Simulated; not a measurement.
input.yaml

```yaml
crystal:
  lattice:
    - [2.2652126715, 0.0, 0.0]
    - [0.0, 2.2652126715, 0.0]
    - [0.0, 0.0, 2.2652126715]
  atoms:
    - { symbol: Fe, position: [0.0, 0.0, 0.0], spin: 2.263 }
hamiltonian:
  xc: pbesol
  pseudopotentials:
    kind: paw
    paw:
      Fe: "pseudopotentials/Fe.paw"
basis:
  ecutwfc: 420
  fft_grid_basis: typed
kpoints:
  mp_grid: { grid: [15, 15, 15], shift: [0, 0, 0] }
magnetization:
  spin_polarized: true
scf:
  occupations: { method: fermi_dirac, width: 0.05 }
  lower_state_search: "off"
output:
  stress: true
```

and its output:

```
Warning: the record states the generating functional pbe (its physics header spells it `PBE`), which answers neither for hamiltonian.xc's functional nor for the pbesol family's — results may be inconsistent (PPs are generated against a specific XC)
Engine: dft, aarch64-unknown-linux-gnu
Pseudopotentials: kind: paw
Pseudopotential: Fe, paw, valence charge 16, recommended cutoff 420 eV (normal) 
Functional definition: PBEsol
  exchange = pbesol_x
  correlation = pbesol_c
Crystal: 1 atoms, lattice volume = 11.623 Å³
Basis set: ecut = 420 eV, 251 PW (Γ)
Bands: 14, of which v1, the nominal top of the filled ones, is band 8 counted from 1 (7 counted from 0)
Symmetry: 48 space group operations
Space group: Pm-3m (ITA 221), of the structure as read, at distance tolerance 2.3e-5 Å
Magnetic group: BNS 221.92 (UNI 1594), of the structure as read, at distance tolerance 2.3e-5 Å
k-points: 120 of 3375
Non-local potential: Fe, projectors of the file, l = 0: 3, l = 1: 2, l = 2: 3, l = 3: 1
PAW form: soft (Blöchl's): semilocal exchange-correlation on the pseudo side does not see the compensation charge
PAW frozen core: Fe, regenerated for the run's functional, and the local potential with it (the file was generated under x = pbe(κ = 0.804, μ = 0.2195149727645171), c = pbe(β = 0.06672455060314922))
PAW one-centre angular grid: Fe, 590 points (default); XC on 64 Gauss nodes
Initial density: superposition of atomic densities (chi_scale 0.1, normalization cell)
Starting moments: Σ|m| = 2.263 μB on 1 of 1 site
Initial wavefunctions: pseudopotential atomic-orbital guess
Functional: x = pbesol(κ = 0.804, μ = 0.12345679012345678), c = pbesol(β = 0.046)
iter 1 solved again at ethr=7.72e-4 eV; its pass at ethr=3.10e-3 eV (dr2=1.23e-1 eV) is discarded
SCF iter   1: F=—  HF=-4447.820632 eV  |F-HF|=—  |Δ(HF+E_count)|=         —  Δρ=3.93e-2 (↑3.68e-2 ↓3.93e-2)  dr2=1.24e-1  dr2_m=8.20e-2  M=1.987 μB ∫|m|=1.996 μB  β_m=0.30  ethr=7.72e-4  ⟨swp⟩=1.0  Hψ=21604  notcnv=0
SCF iter   2: F=—  HF=-4447.867635 eV  |F-HF|=—  |Δ(HF+E_count)|=   4.70e-2  Δρ=2.93e-2 (↑1.99e-2 ↓2.93e-2)  dr2=3.83e-2  dr2_m=4.24e-2  M=2.007 μB ∫|m|=2.023 μB  β_m=0.30  ethr=7.72e-4  ⟨swp⟩=2.0  Hψ=4721  notcnv=0
SCF iter   3: F=—  HF=-4447.890282 eV  |F-HF|=—  |Δ(HF+E_count)|=   2.26e-2  Δρ=1.93e-2 (↑1.32e-2 ↓1.93e-2)  dr2=5.75e-3  dr2_m=2.58e-2  M=2.026 μB ∫|m|=2.047 μB  β_m=1.00  ethr=2.40e-4  ⟨swp⟩=2.1  Hψ=4815  notcnv=0
SCF iter   4: F=—  HF=-4447.921163 eV  |F-HF|=—  |Δ(HF+E_count)|=   3.09e-2  Δρ=7.80e-3 (↑7.80e-3 ↓4.97e-3)  dr2=5.05e-4  dr2_m=4.21e-3  M=2.046 μB ∫|m|=2.084 μB  β_m=1.00  ethr=3.59e-5  ⟨swp⟩=2.1  Hψ=7041  notcnv=0  defer=1
SCF iter   5: F=—  HF=-4447.929953 eV  |F-HF|=—  |Δ(HF+E_count)|=   8.79e-3  Δρ=4.15e-3 (↑4.15e-3 ↓2.61e-3)  dr2=1.49e-4  dr2_m=1.19e-3  M=2.066 μB ∫|m|=2.109 μB  β_m=1.00  ethr=3.16e-6  ⟨swp⟩=2.5  Hψ=6532  notcnv=0  defer=4
SCF iter   6: F=—  HF=-4447.937868 eV  |F-HF|=—  |Δ(HF+E_count)|=   7.91e-3  Δρ=2.62e-3 (↑2.62e-3 ↓2.05e-3)  dr2=2.71e-5  dr2_m=5.79e-4  M=2.083 μB ∫|m|=2.127 μB  β_m=1.00  ethr=9.29e-7  ⟨swp⟩=2.4  Hψ=5613  notcnv=0  defer=4
SCF iter   7: F=—  HF=-4447.943422 eV  |F-HF|=—  |Δ(HF+E_count)|=   5.55e-3  Δρ=2.06e-3 (↑2.06e-3 ↓1.68e-3)  dr2=1.21e-5  dr2_m=3.71e-4  M=2.098 μB ∫|m|=2.142 μB  β_m=0.30  ethr=1.69e-7  ⟨swp⟩=2.0  Hψ=5326  notcnv=0  defer=4
Mixer restart at iter 7: flushing history
spin-set hold released at iteration 7 (site moments contracting): the magnetisation degrees of freedom join the quasi-Newton model from the next iteration; the mixer history was flushed
SCF iter   8: F=—  HF=-4447.947866 eV  |F-HF|=—  |Δ(HF+E_count)|=   4.44e-3  Δρ=2.68e-3 (↑2.68e-3 ↓2.42e-3)  dr2=5.56e-6  dr2_m=6.92e-4  M=2.107 μB ∫|m|=2.152 μB  β_m=0.53  ethr=7.57e-8  ⟨swp⟩=2.0  Hψ=5306  notcnv=0  defer=4
SCF iter   9: F=—  HF=-4447.953363 eV  |F-HF|=—  |Δ(HF+E_count)|=   5.50e-3  Δρ=2.59e-3 (↑2.59e-3 ↓2.34e-3)  dr2=5.38e-6  dr2_m=6.47e-4  M=2.138 μB ∫|m|=2.185 μB  β_m=0.82  ethr=3.47e-8  ⟨swp⟩=3.2  Hψ=7098  notcnv=0  defer=4
SCF iter  10: F=—  HF=-4447.953669 eV  |F-HF|=—  |Δ(HF+E_count)|=   3.06e-4  Δρ=8.97e-4 (↑6.83e-4 ↓8.97e-4)  dr2=1.78e-4  dr2_m=2.73e-6  M=2.154 μB ∫|m|=2.202 μB  β_m=0.64  ethr=3.36e-8  ⟨swp⟩=2.6  Hψ=6027  notcnv=0  defer=4
SCF iter  11: F=—  HF=-4447.953640 eV  |F-HF|=—  |Δ(HF+E_count)|=   2.93e-5  Δρ=8.32e-4 (↑8.32e-4 ↓1.77e-4)  dr2=6.64e-5  dr2_m=1.42e-5  M=2.155 μB ∫|m|=2.203 μB  β_m=0.51  ethr=3.36e-8  ⟨swp⟩=2.6  Hψ=5730  notcnv=0  defer=4
SCF iter  12: F=—  HF=-4447.953628 eV  |F-HF|=—  |Δ(HF+E_count)|=   1.13e-5  Δρ=3.82e-4 (↑3.82e-4 ↓8.38e-5)  dr2=1.29e-5  dr2_m=3.40e-6  M=2.156 μB ∫|m|=2.204 μB  β_m=0.75  ethr=3.36e-8  ⟨swp⟩=2.3  Hψ=5029  notcnv=0  defer=4
SCF iter  13: F=—  HF=-4447.953626 eV  |F-HF|=—  |Δ(HF+E_count)|=   2.05e-6  Δρ=8.02e-5 (↑8.02e-5 ↓1.71e-5)  dr2=5.47e-7  dr2_m=1.61e-7  M=2.156 μB ∫|m|=2.205 μB  β_m=0.84  ethr=3.36e-8  ⟨swp⟩=2.8  Hψ=4962  notcnv=0  defer=4
SCF iter  14: F=-4447.953626 eV  HF=-4447.953626 eV  |F-HF|=6.34e-9  |Δ(HF+E_count)|=   7.91e-8  Δρ=8.71e-6 (↑8.71e-6 ↓2.08e-6)  dr2=7.02e-9  dr2_m=1.78e-9  M=2.156 μB ∫|m|=2.205 μB  ethr=6.25e-10  ⟨swp⟩=2.9  Hψ=11502  notcnv=0
SCF 1 converged in 14 iterations: F = -4447.953626 eV  dr2 = 7.02e-9
SCF converged after 14 iterations
Magnetization: 2.1562 μB (9.0781 up, 6.9219 down)
Absolute magnetization: 2.2048 μB (∫|ρ↑−ρ↓|, with the PAW one-centre terms)
Spin contamination: 0.0203 ħ² per cell (⟨S²⟩ above its minimum at these occupations)
Per-site moments (μB) at R_I (Å): [(2.1060461459809776, 0.93440022699375)]
Free energy (F): -4447.953626 eV
Harris-Foulkes:  -4447.953626 eV  (|F-HF|=6.34e-9)
Internal energy: -4447.945056 eV  (E = F + TS)
E sigma→0 (E₀):  -4447.949341 eV
Entropy (-TS):   -0.008571 eV (-8.571 meV/atom)
Fermi energy:    18.089198 eV
--- Per-component energies (eV) ---
  E_band       = -219.385548
  E_kinetic    = 354.461244
  E_local      = -2180.301588  (includes V_loc(G=0)·N_el)
  E_nonlocal   = 222.099609
  E_hartree    = 918.764741
  E_xc         = -117.288116
  E_vxc        = -151.671744  (∫ρ·V_xc dr)
  E_paw        = -1337.213195  (= ΣΔE_a)
  E_vpaw       = -301.498107  (= ΣTr[D̂ρ^β])
  E_aug_tail   = 0.000720  (compensation charges beyond the density's cutoff)
  E_ewald      = -2308.647672
  E_core_change = 0.179202  (= ΣΔE_core)
  E_smearing   = -0.008571  (= −TS)
  E_closure    = 0.000000  (closes the sum)
  Σ components = -4447.953626   (vs F -4447.953626, Δ=0.00e0)
--- Stress (GPa, compression-positive) ---
       14.427789       0.000000       0.000000
        0.000000      14.427789       0.000000
        0.000000       0.000000      14.427789
  P = ⅓ Tr σ = 14.4278 GPa (144.278 kbar)
```

Cost: the PBEsol equation of state behind this took 2.6 s (wall time) on 2 threads (processor not recorded). The program was a development build.
